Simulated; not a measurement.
Level of theory: DFT PBE, scalar-relativistic, plane waves, PAW. All cells share a 420 eV cutoff and Γ-centred k meshes spaced at most about 0.3 Å⁻¹ (about 0.25 or finer for metals, 2π included). No spin polarisation.

All energies are static (0 K, no zero-point motion).

Question: Order these relaxed structures of AlTlS3 by energy, lowest first, with the energy over the lowest of them.
A.

```
Al Tl S
1.0
     3.24377   -1.87080    0.00000
     3.24377    1.87080    0.00000
    -2.22625    0.00000   10.00563
Al Tl S
1 1 3
Cartesian
  3.9041 0.0000 1.8992
  -0.4951 0.0000 7.9948
  1.7356 0.0000 0.4942
  -0.4218 0.0000 2.9920
  3.8314 0.0000 6.6310
```

B.

```
Al Tl S
1.0
     3.27829    1.89272    2.90163
    -3.27829    1.89272    2.90163
     0.00000   -3.78544    2.90163
Al Tl S
1 1 3
Direct
  0.50000 0.50000 0.50000
  0.00000 0.00000 0.00000
  0.50000 0.50000 0.00000
  0.00000 0.50000 0.50000
  0.50000 0.00000 0.50000
```

Answer: A (0 meV/atom), B (265 meV/atom). Forms: A Cm; B R-3m. Counting S atoms around Al and Tl (those within 1.25 times the shortest such distance or 1.15 times the sum of covalent radii; the shortest distance is added where it is long for a bond): A has Al 6, Tl 4; B has Al 6, Tl 12 from 3.3 Å. Origin: A, invented, then shaken at random and relaxed again; B, invented.

No dispersion correction is applied, so the spacing and binding between layers, chains or molecules are poorly described (Cm), and this can change margins and order among such cells. These runs have no spin–orbit coupling, which can matter for Tl. Cells relaxed within their symmetry can be saddle points. Some types were kept out of the candidates beforehand, so the set may lack a known form.
